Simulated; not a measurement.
The calculation used DFT PBE, scalar-relativistic, plane waves, PAW. All cells share a 420 eV cutoff and Γ-centred k meshes spaced at most about 0.3 Å⁻¹ (about 0.25 or finer for metals, 2π included). Collinear spin in cells that started with moments and kept them past the coarse steps, no spin elsewhere.

Each of these unrelaxed guesses is relaxed in cell and atoms within its symmetry. A guess keeps its type if space group and coordination stay and the shape of the cell changes little (axis ratios within about 15 %, angles within 6°); the volume may change.

1. Fe3Co2 (collinear spin from parallel moments)

Space group R-3m:H (No. 166). a = 3.961 Å, b = 3.961 Å, c = 12.127 Å, α = 90.00°, β = 90.00°, γ = 120.00°
```
atom  site  symmetry       x       y       z
  Fe    6c        3m  0.0000  0.0000  0.9000
  Fe    3b       -3m  0.6667  0.3333  0.8333
  Co    6c        3m  0.0000  0.0000  0.7000
```

2. TaF5 (collinear spin from parallel moments)

Space group P4/mmm (No. 123). a = 2.654 Å, b = 2.654 Å, c = 11.244 Å, α = 90.00°, β = 90.00°, γ = 90.00°
```
atom  site  symmetry       x       y       z
  Ta    1c     4/mmm  0.5000  0.5000  0.0000
   F    2h       4mm  0.5000  0.5000  0.3345
   F    2g       4mm  0.0000  0.0000  0.1760
   F    1b     4/mmm  0.0000  0.0000  0.5000
```

Question: Which keep their type?

Answer: Guess 1 keeps its type.

| guess | kept | start group | end group | V start (Å³/atom) | V end | b/a and c/a, end over start | nearest neighbours start | nearest neighbours end |
| --- | --- | --- | --- | --- | --- | --- | --- | --- |
| 1 | yes | R-3m | R-3m | 11.0 | 11.5 | 1.00, 1.00 | Co 8, Fe 8 | Co 8, Fe 8 |
| 2 | no | P4/mmm | P4/mmm | 13.2 | 14.6 | 1.00, 0.65 | F 12, Ta 12 | F 1/5/14, Ta 2 |

Neighbours count within 15 % of an atom's shortest distance; end groups are read at 0.02 Å (0.05 Å in metals).

Weakly bound directions are ill-defined at this level, which has no dispersion term (TaF5 P4/mmm). Spin–orbit coupling, which can matter for Ta, is left out. Another magnetic order may lie lower. Cells relaxed within their symmetry can be saddle points.

In counts of neighbours, a slash parts the counts of unlike sites.

Of two of the runs behind this (PBE cell relaxation; inputs of 5 to 6 atoms), the shorter took 3.3 min of wall time and the longer 5.6 min, on 1 to 4 threads of Intel Xeon at 2.5 GHz (Skylake/Cascade Lake). Launch command of the longer: `dft run input.yaml --threads 1 --pin off --max-ram 2560MiB --backend cpu --events-out ev --progress --plain --runs-dir out`. The hosts were shared, and the program was a development build.
